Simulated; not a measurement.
ZnSe: the change of pressure and energy less free atoms with volume per atom

Periodic Kohn-Sham DFT of a crystal at fixed atoms; pressure and stress are positive in compression; the energy is the free energy less that of spherical unpolarised free atoms; site moments are those in the method's own spheres, positive along +z. The results are calculated, by an electronic-structure code.

Cell of the first row (space group Fm-3m, No. 225):
```
CELL_PARAMETERS angstrom
0.00000 2.62930 2.62930
2.62930 0.00000 2.62930
2.62930 2.62930 0.00000
ATOMIC_POSITIONS crystal
Zn 0.00000 0.00000 0.00000
Se 0.50000 0.50000 0.50000
```

Settings of every row: method all-electron LAPW; functional PBE; relativity scalar; k mesh 13x13x13; filling fermi-dirac; smearing width 0.08 eV; basis error target 0.5 meV/atom; nucleus gaussian.

Atom start moment: 0 on all atoms.

Limits: the cell comes from a prototype or a list of computed structures and needn't be the stable phase.

```
row  volume per atom (Å³)  pressure (GPa)  energy less free atoms (eV/atom)
  1                18.177               ?                                 ?
  2                18.747           2.362                           -2.7046
  3                19.327           0.062                           -2.7088
  4                19.907          -1.879                           -2.7054
  5                20.486          -3.518                           -2.6956
```

Question: what pressure and energy less free atoms should row 1 give?

Worked fit of pressure. Take u = (V_r/V)^(2/3) − 1 with V_r = 19.617 Å³ an atom, which is twice the finite (Eulerian) strain; such expansions in the strain, on which the Birch-Murnaghan equation of state is built, carry the rest volume and the bulk modulus. The shown rows have u = 0.0307, 0.00998, -0.00974, -0.02848. Least squares give pressure = −0.9495 + 98.661 × u + 298.85 × u² GPa; a straight line predicts inner rows, each left out in turn, worse (root mean square 0.17 against 0.0067 GPa). The rows lie off it by 0.001, -0.003, 0.003, -0.001. The pressure vanishes at u = 0.0094, or V = 19.34 Å³ an atom, and there the bulk modulus at fixed shape and fractions is B = −V dP/dV = (2/3)(1 + u) dP/du = 70.2 GPa. The withheld row has u = 0.05214, so the fit gives −0.9495 + 98.661 × (0.05214) + 298.85 × (0.05214)² = 5.007 GPa.

The calculation gave 5.037 GPa. The fit lies 0.030 GPa (0.35 % of the column's range) below it; its largest miss of a shown row is 0.003 GPa. This row lies beyond the range of the fit.

Worked fit of energy less free atoms. Take u = (V_r/V)^(2/3) − 1 with V_r = 19.617 Å³ an atom, which is twice the finite (Eulerian) strain; such expansions in the strain, on which the Birch-Murnaghan equation of state is built, carry the rest volume and the bulk modulus. The shown rows have u = 0.0307, 0.00998, -0.00974, -0.02848. Least squares give energy less free atoms = −2.70797 − 0.1727 × u + 9.2 × u² eV/atom; a straight line predicts inner rows, each left out in turn, worse (root mean square 0.0051 against 4.2e-05 eV/atom). All shown rows lie on it to the printed digit. The withheld row has u = 0.05214, so the fit gives −2.70797 − 0.1727 × (0.05214) + 9.2 × (0.05214)² = -2.6920 eV/atom.

The calculation gave -2.6916 eV/atom. The fit lies 0.0004 eV/atom (2.3 % of the column's range) below it; its largest miss of a shown row is 0.0000 eV/atom. This row lies beyond the range of the fit.

Cost: 5 timed runs behind this (inputs of 2 atoms) needed 26 to 32 s of wall time each (median 26 s), on one thread (processor not recorded). Launch command: `dft run input.yaml --threads 1 --pin off --max-ram 2048MiB --backend cpu --events-out ev --progress --plain --runs-dir out`. The program was a development build.
